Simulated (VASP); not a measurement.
# Ta15N16 (a cell with a defect) in VASP: relaxation of cell and atoms with PBE

Aim: the relaxation of cell and atoms of Ta15N16 (a cell with a defect) with PBE.

Everything below comes from runs of VASP 6.6.1. Logs are shortened: lines on timing, memory, paths and dates and some standing lists are left out, and cuts for length are marked.

## 1. Starting point

The cell holds a defect, 31 atoms: a = 7.621 Å, b = 7.621 Å, c = 7.621 Å, α = 109.47°, β = 109.47°, γ = 109.47°.

The cell was built by a generator and needn't be a form met in nature.

## 2. Relaxation of cell and atoms, PBE

INCAR reads:

```
SYSTEM = Ta15N16
PREC = Accurate ; ENCUT = 600
EDIFF = 1E-6 ; ISMEAR = 1
SIGMA = 0.2 ; LREAL = .False.
LASPH = .True. ; NELM = 60
ALGO = Normal ; ISIF = 3
LWAVE = .False. ; LCHARG = .False.
GGA = PE ; IBRION = 2
NSW = 40 ; EDIFFG = -0.02
KPAR = 8
```

KPOINTS reads:

```
regular mesh
0
Gamma
  5 5 5
  0 0 0
```

POSCAR reads:

```
Ta15N16
1.0
   -4.4000000000      4.4000000000      4.4000000000
    4.4000000000     -4.4000000000      4.4000000000
    4.4000000000      4.4000000000     -4.4000000000
Ta N
15 16
Direct
    0.0000000000      0.5000000000      0.5000000000
    0.0000000000      0.7500000000      0.2500000000
    0.2500000000      0.0000000000      0.7500000000
    0.0000000000      0.0000000000      0.0000000000
    0.2500000000      0.2500000000      0.5000000000
    0.2500000000      0.5000000000      0.2500000000
    0.5000000000      0.7500000000      0.7500000000
    0.2500000000      0.7500000000      0.0000000000
    0.5000000000      0.0000000000      0.5000000000
    0.5000000000      0.2500000000      0.2500000000
    0.7500000000      0.5000000000      0.7500000000
    0.5000000000      0.5000000000      0.0000000000
    0.7500000000      0.7500000000      0.5000000000
    0.7500000000      0.0000000000      0.2500000000
    0.7500000000      0.2500000000      0.0000000000
    0.5000000000      0.7500000000      0.2500000000
    0.5000000000      0.0000000000      0.0000000000
    0.5000000000      0.2500000000      0.7500000000
    0.7500000000      0.5000000000      0.2500000000
    0.5000000000      0.5000000000      0.5000000000
    0.7500000000      0.7500000000      0.0000000000
    0.7500000000      0.0000000000      0.7500000000
    0.0000000000      0.2500000000      0.2500000000
    0.7500000000      0.2500000000      0.5000000000
    0.0000000000      0.5000000000      0.0000000000
    0.0000000000      0.7500000000      0.7500000000
    0.2500000000      0.0000000000      0.2500000000
    0.0000000000      0.0000000000      0.5000000000
    0.2500000000      0.2500000000      0.0000000000
    0.2500000000      0.5000000000      0.7500000000
    0.2500000000      0.7500000000      0.5000000000
```

Potentials or basis: VASP PAW PBE potentials, release 64 (Ta_pv, N).

The run is started by

```
$ cat potpaw_PBE.64/Ta_pv/POTCAR potpaw_PBE.64/N/POTCAR > POTCAR
$ mpirun -np 8 vasp_std > vasp.out
```

OUTCAR:

```text
SYSTEM = Ta15N16
   PREC = Accurate
   ENCUT = 600
   EDIFF = 1E-6
   ISMEAR = 1
   LREAL = .False.
   LASPH = .True.
   NELM = 60
   ISIF = 3
   GGA = PE
   IBRION = 2
   NSW = 40
   EDIFFG = -0.02

 ion  position               nearest neighbor table
   1  0.000  0.500  0.500-  19 2.20  23 2.20  24 2.20  26 2.20  30 2.20  31 2.20  11 3.11  13 3.11
                             2 3.11   3 3.11   5 3.11   6 3.11   7 3.11   8 3.11  15 3.11  14 3.11
   2  0.000  0.750  0.250-  19 2.20  21 2.20  25 2.20  27 2.20  28 2.20  31 2.20   9 3.11  13 3.11
                            14 3.11   1 3.11   3 3.11   4 3.11   5 3.11   6 3.11   8 3.11  11 3.11
   3  0.250  0.000  0.750-  17 2.20  18 2.20  26 2.20  28 2.20  29 2.20  31 2.20  12 3.11  15 3.11
                             4 3.11   5 3.11   7 3.11   8 3.11   9 3.11  10 3.11   2 3.11   1 3.11
   4  0.000  0.000  0.000-  21 2.20  22 2.20  23 2.20  26 2.20  27 2.20  29 2.20  14 3.11  15 3.11
                             2 3.11   3 3.11   5 3.11   6 3.11   8 3.11  10 3.11  13 3.11  11 3.11
   5  0.250  0.250  0.500-  18 2.20  20 2.20  23 2.20  27 2.20  28 2.20  30 2.20  11 3.11  12 3.11
                             1 3.11   3 3.11   6 3.11   7 3.11   9 3.11  10 3.11   4 3.11   2 3.11
   6  0.250  0.500  0.250-  16 2.20  20 2.20  23 2.20  25 2.20  29 2.20  31 2.20  10 3.11  12 3.11
                            13 3.11   1 3.11   2 3.11   5 3.11   7 3.11   8 3.11   9 3.11   4 3.11
   7  0.500  0.750  0.750-  17 2.20  20 2.20  21 2.20  22 2.20  30 2.20  31 2.20  13 3.11  14 3.11
                            15 3.11   3 3.11   4 3.11   8 3.11   9 3.11  11 3.11  12 3.11   6 3.11
   8  0.250  0.750  0.000-  16 2.20  17 2.20  25 2.20  26 2.20  27 2.20  30 2.20  10 3.11  12 3.11
                            14 3.11   2 3.11   3 3.11   4 3.11   6 3.11   7 3.11   9 3.11   1 3.11
   9  0.500  0.000  0.500-  16 2.20  18 2.20  22 2.20  24 2.20  27 2.20  31 2.20  14 3.11  15 3.11
[... 15 lines left out ...]
  18  0.500  0.250  0.750-   3 2.20   5 2.20   9 2.20  11 2.20  12 2.20  15 2.20
  19  0.750  0.500  0.250-   1 2.20   2 2.20  10 2.20  12 2.20  13 2.20  15 2.20
  20  0.500  0.500  0.500-   5 2.20   6 2.20   7 2.20  10 2.20  11 2.20  13 2.20
  21  0.750  0.750  0.000-   2 2.20   4 2.20   7 2.20  11 2.20  12 2.20  14 2.20
  22  0.750  0.000  0.750-   4 2.20   7 2.20   9 2.20  13 2.20  15 2.20
  23  0.000  0.250  0.250-   1 2.20   4 2.20   5 2.20   6 2.20  14 2.20  15 2.20
  24  0.750  0.250  0.500-   1 2.20   9 2.20  10 2.20  11 2.20  14 2.20
  25  0.000  0.500  0.000-   2 2.20   6 2.20   8 2.20  11 2.20  15 2.20
  26  0.000  0.750  0.750-   1 2.20   3 2.20   4 2.20   8 2.20  11 2.20  13 2.20
  27  0.250  0.000  0.250-   2 2.20   4 2.20   5 2.20   8 2.20   9 2.20  10 2.20
  28  0.000  0.000  0.500-   2 2.20   3 2.20   5 2.20  13 2.20  14 2.20
  29  0.250  0.250  0.000-   3 2.20   4 2.20   6 2.20  10 2.20  12 2.20
  30  0.250  0.500  0.750-   1 2.20   5 2.20   7 2.20   8 2.20  12 2.20
  31  0.250  0.750  0.500-   1 2.20   2 2.20   3 2.20   6 2.20   7 2.20   9 2.20

  LATTYP: Found a body centered cubic cell.
 ALAT       =     8.8000000000

  Lattice vectors:

 A1 = (  -4.4000000000,   4.4000000000,   4.4000000000)
 A2 = (   4.4000000000,  -4.4000000000,   4.4000000000)
 A3 = (   4.4000000000,   4.4000000000,  -4.4000000000)

Analysis of symmetry for initial positions (statically):
=====================================================================
 Subroutine PRICEL returns:
 Original cell was already a primitive cell.

 Routine SETGRP: Setting up the symmetry group for a
 body centered cubic supercell.

 Subroutine GETGRP returns: Found 48 space group operations
 (whereof  4 operations were pure point group operations)
 out of a pool of 48 trial point group operations.

The static configuration has the point symmetry C_2v.
 The point group associated with its full space group is O_h .

Analysis of symmetry for dynamics (positions and initial velocities):
=====================================================================
 Subroutine PRICEL returns:
 Original cell was already a primitive cell.

 Routine SETGRP: Setting up the symmetry group for a
 body centered cubic supercell.

 Subroutine GETGRP returns: Found 48 space group operations
 (whereof  4 operations were pure point group operations)
 out of a pool of 48 trial point group operations.

The dynamic configuration has the point symmetry C_2v.
 The point group associated with its full space group is O_h .

 Subroutine INISYM returns: Found 48 space group operations
 (whereof  4 operations are pure point group operations),
 and found     1 'primitive' translations

----------------------------------------------------------------------------------------

                                     Primitive cell

  volume of cell :     340.7360

[... 97 lines left out ...]
 ===========================================

 Found     10 irreducible k-points:

 Following reciprocal coordinates:
            Coordinates               Weight
  0.000000  0.000000  0.000000      1.000000
  0.200000  0.000000  0.000000     12.000000
  0.400000  0.000000  0.000000     12.000000
  0.200000  0.200000  0.000000     24.000000
  0.400000  0.200000 -0.000000     24.000000
  0.200000  0.200000  0.200000      8.000000
 -0.200000  0.200000  0.200000      6.000000
 -0.400000  0.400000  0.200000     24.000000
 -0.400000 -0.400000  0.200000      8.000000
 -0.400000  0.400000  0.400000      6.000000
   k-points           NKPTS =     10   k-points in BZ     NKDIM =     10   number of bands    NBANDS=    147
   number of dos      NEDOS =    301   number of ions     NIONS =     31
   total plane-waves  NPLWV = 262144
   dimension x,y,z NGX =    64 NGY =   64 NGZ =   64
   dimension x,y,z NGXF=   128 NGYF=  128 NGZF=  128
   ions per type =              15  16
   NGX,Y,Z   is equivalent  to a cutoff of  13.96, 13.96, 13.96 a.u.
   NGXF,Y,Z  is equivalent  to a cutoff of  27.92, 27.92, 27.92 a.u.
 SYSTEM =  Ta15N16
   PREC   = accura    normal or accurate (medium, high low for compatibility)
   ISTART =      0    job   : 0-new  1-cont  2-samecut
   ICHARG =      2    charge: 1-file 2-atom 10-const
   ISPIN  =      1    spin polarized calculation?
   LNONCOLLINEAR =      F non collinear calculations
   LSORBIT =      F    spin-orbit coupling
   LASPH  =      T    aspherical Exc in radial PAW
   ENCUT  =  600.0 eV  44.10 Ry    6.64 a.u.  15.22 15.22 15.22*2*pi/ulx,y,z
   NELM   =     60;   NELMIN=  2; NELMDL= -5     # of ELM steps
   EDIFF  = 0.1E-05   stopping-criterion for ELM
   LREAL  =      F    real-space projection
   EDIFFG = -.2E-01   stopping-criterion for IOM
   NSW    =     40    number of steps for IOM
   IBRION =      2    ionic relax: 0-MD 1-quasi-New 2-CG
   NFREE  =      1    steps in history (QN), initial steepest desc. (CG)
   ISIF   =      3    stress and relaxation
   ISYM   =      2    0-nonsym 1-usesym 2-fastsym
   POTIM  = 0.5000    time-step for ionic-motion
   TEBEG  =    0.0;   TEEND  =   0.0 temperature during run
   PSTRESS=    0.0 pullay stress
   NELECT =     245.0000    total number of electrons
   NUPDOWN=      -1.0000    fix difference up-down
   EMIN   =  10.00;   EMAX   =-10.00  energy-range for DOS
   EFERMI =   0.00;   METHOD = LEGACY
   ISMEAR =     1;   SIGMA  =   0.20  broadening in eV -4-tet -1-fermi 0-gaus
   EFERMI_NEDOS =   21; number of points for ismear=-14 and -15
   IALGO  =     38    algorithm
   IMIX   =      4    mixing-type and parameters
     AMIX     =   0.40;   BMIX     =  1.00
     AMIX_MAG =   1.60;   BMIX_MAG =  1.00
  volume/ion in A,a.u.               =      10.99        74.17
  Fermi-wavevector in a.u.,A,eV,Ry     =   1.466642  2.771552 29.266668  2.151039
  Thomas-Fermi vector in A             =   2.582355
   LORBIT       =      0    0 simple, 1 ext, 2 COOP (PROOUT), +10 PAW based schemes
   GGA     = PE    functional components
   LHFCALC =     F    Hartree Fock is set to
   AEXX    =    0.0000 exact exchange contribution
   IVDW    =     0    specifies the selected vdW correction
   LEPSILON=     F    determine dielectric tensor
   LRPA    =     F    only Hartree local field effects (RPA)
 conjugate gradient relaxation of ions
 non-spin polarized calculation
 Methfessel and Paxton  Order N= 1 SIGMA  =   0.20
  energy-cutoff  :      600.00
  volume of cell :      340.74
 maximum number of plane-waves:     11393
 NGX is ok and might be reduce to    64
   NGX = 31   NGY = 31   NGZ = 31

--------------------------------------- Ionic step        1  -------------------------------------------

 number of electron     245.0000021 magnetization

 Free energy of the ion-electron system (eV)
  ---------------------------------------------------
  ext. energy  EPLUGINS =         0.00000000
  ---------------------------------------------------
  free energy    TOTEN  =      -338.55365629 eV

  energy without entropy =     -338.54684367  energy(sigma->0) =     -338.55138542

------------------------ aborting loop because EDIFF is reached ----------------------------------------

  FORCE on cell =-STRESS in cart. coord.  units (eV):
  Direction    XX          YY          ZZ          XY          YZ          ZX
  --------------------------------------------------------------------------------------
  -------------------------------------------------------------------------------------
  Total       -1.8548546     -1.8548546     -1.8548546     -0.0000000     -0.0000000      0.0000000
  in kB       -8.7217260     -8.7217260     -8.7217260     -0.0000000     -0.0000000      0.0000000
  external PRESSURE =      -8.7217260 kB  Pullay stress =       0.0000000 kB
[... 507 lines left out ...]
--------------------------------------- Ionic step        9  -------------------------------------------

 number of electron     245.0000017 magnetization

 Free energy of the ion-electron system (eV)
  ---------------------------------------------------
  ext. energy  EPLUGINS =         0.00000000
  ---------------------------------------------------
  free energy    TOTEN  =      -339.23578306 eV

  energy without entropy =     -339.20691553  energy(sigma->0) =     -339.22616055

 E-fermi :   8.8765     XC(G=0): -13.1260

 val. band max:        8.8707135571   @ k =  -0.4000   0.4000   0.4000
 cond. band min:       8.8823594920   @ k =  -0.4000   0.4000   0.4000
 fundamental gap:      0.0116459349
 Fermi energy:         8.8765092723

 k-point     1 :       0.0000    0.0000    0.0000
  band No.  band energies     occupation
      1     -27.5903      2.00000
      2     -27.5903      2.00000
      3     -27.5903      2.00000
      4     -27.5501      2.00000
      5     -27.5501      2.00000
      6     -27.5501      2.00000
[... 1359 lines left out ...]
    133      10.3141     -0.00000
    134      10.4947     -0.00000
 [bands above 134 left out]

------------------------ aborting loop because EDIFF is reached ----------------------------------------

  FORCE on cell =-STRESS in cart. coord.  units (eV):
  Direction    XX          YY          ZZ          XY          YZ          ZX
  --------------------------------------------------------------------------------------
  -------------------------------------------------------------------------------------
  Total       -0.1681613     -0.1681613     -0.1681613     -0.0000000      0.0000000      0.0000000
  in kB       -0.7940567     -0.7940567     -0.7940567     -0.0000000      0.0000000      0.0000000
  external PRESSURE =      -0.7940567 kB  Pullay stress =       0.0000000 kB
[... 46 lines left out ...]
  FREE ENERGIE OF THE ION-ELECTRON SYSTEM (eV)
  ---------------------------------------------------
  free  energy   TOTEN  =      -339.2357830567 eV

  energy  without entropy=     -339.2069155344  energy(sigma->0) =     -339.22616055

 reached required accuracy - stopping structural energy minimisation
```

Run time: 24 min. Hardware: 8 MPI ranks of Intel Xeon Platinum 8488C (Sapphire Rapids), shared host; peak memory 0.89 GiB.

Results:

| Item | Value |
| --- | --- |
| Free energy | -339.2358 eV |
| Relaxed volume | 10.95 Å³/atom |
| Relaxed cell | a = 7.610 Å, b = 7.610 Å, c = 7.610 Å, α = 109.47°, β = 109.47°, γ = 109.47° |
| Space group after relaxing (to 0.05 Å) | Im-3m (No. 229) |
| Energy gained by relaxing | 22.0 meV/atom |
| Ionic steps | 9 |
| Pressure after relaxing | -0.1 GPa |
| Band gap on the k mesh | none (metal or under the smearing width) |

Forces in eV/Å, atoms in the order of the input:
```
Ta   0.000 -0.002  0.002
Ta   0.000  0.000  0.000
Ta  -0.002  0.002  0.000
Ta   0.000  0.002 -0.002
Ta  -0.002  0.000  0.002
Ta   0.002  0.002  0.000
Ta   0.000  0.000  0.000
Ta   0.002  0.000  0.002
Ta   0.000 -0.002 -0.002
Ta   0.000  0.000  0.000
Ta   0.002 -0.002  0.000
Ta   0.000  0.002  0.002
Ta  -0.002  0.000 -0.002
Ta  -0.002 -0.002  0.000
Ta   0.002  0.000 -0.002
N    0.000  0.000  0.000
N    0.000  0.000  0.000
N    0.000  0.000  0.000
N    0.000  0.000  0.000
N    0.000  0.000  0.000
N    0.000  0.000  0.000
N    0.000  0.000  0.002
N    0.000  0.000  0.000
N    0.000  0.002  0.000
N   -0.002  0.000  0.000
N    0.000  0.000  0.000
N    0.000  0.000  0.000
N    0.002  0.000  0.000
N    0.000 -0.002  0.000
N    0.000  0.000 -0.002
N    0.000  0.000  0.000
```

Step by step:
```
step  energy change (eV)  largest force (eV/Å)  pressure (GPa)  volume (Å³)
   1              0.0000                1.1950           -0.87       340.74
   2             -0.5490                0.4805            1.67       337.79
   3             -0.5899                0.5313            2.85       336.82
   4             -0.5466                0.0586           -5.99       346.16
   5             -0.6481                0.3171           -1.09       340.79
   6             -0.6797                0.0895           -0.26       339.63
   7             -0.6818                0.0300            0.03       339.23
   8             -0.6818                0.0291            0.01       339.26
   9             -0.6821                0.0030           -0.08       339.30
```

Final structure:
```cif
data_structure
_symmetry_space_group_name_H-M 'P 1'
_symmetry_Int_Tables_number 1
_cell_length_a 7.6103
_cell_length_b 7.6103
_cell_length_c 7.6103
_cell_angle_alpha 109.471
_cell_angle_beta 109.471
_cell_angle_gamma 109.471
_cell_volume 339.30
loop_
_atom_site_label
_atom_site_type_symbol
_atom_site_fract_x
_atom_site_fract_y
_atom_site_fract_z
_atom_site_occupancy
Ta1 Ta 0.00000 0.49280 0.50720 1
Ta2 Ta 0.00000 0.75000 0.25000 1
Ta3 Ta 0.24280 0.00720 0.75000 1
Ta4 Ta 0.00000 0.00720 0.99280 1
Ta5 Ta 0.24280 0.25000 0.50720 1
Ta6 Ta 0.24280 0.49280 0.23560 1
Ta7 Ta 0.50000 0.75000 0.75000 1
Ta8 Ta 0.24280 0.73560 0.99280 1
Ta9 Ta 0.51440 0.00720 0.50720 1
Ta10 Ta 0.50000 0.25000 0.25000 1
Ta11 Ta 0.75720 0.49280 0.75000 1
Ta12 Ta 0.48560 0.49280 0.99280 1
Ta13 Ta 0.75720 0.76440 0.50720 1
Ta14 Ta 0.75720 0.00720 0.26440 1
Ta15 Ta 0.75720 0.25000 0.99280 1
N1 N 0.50000 0.75000 0.25000 1
N2 N 0.50000 0.00000 0.00000 1
N3 N 0.50000 0.25000 0.75000 1
N4 N 0.75000 0.50000 0.25000 1
N5 N 0.50000 0.50000 0.50000 1
N6 N 0.75000 0.75000 0.00000 1
N7 N 0.75719 0.00719 0.75000 1
N8 N 0.00000 0.25000 0.25000 1
N9 N 0.75719 0.25000 0.50719 1
N10 N 0.00000 0.49281 0.99281 1
N11 N 0.00000 0.75000 0.75000 1
N12 N 0.25000 0.00000 0.25000 1
N13 N 0.00000 0.00719 0.50719 1
N14 N 0.24281 0.25000 0.99281 1
N15 N 0.24281 0.49281 0.75000 1
N16 N 0.25000 0.75000 0.50000 1
```

Levels at points of the mesh, in eV from the Fermi level:
| k point | band 118 | band 119 | band 120 | band 121 | band 122 | band 123 | band 124 | band 125 |
| --- | --- | --- | --- | --- | --- | --- | --- | --- |
| (0.00, 0.00, 0.00) | 0.13 | 0.40 | 0.40 | 0.40 | 0.52 | 0.52 | 0.57 | 0.57 |
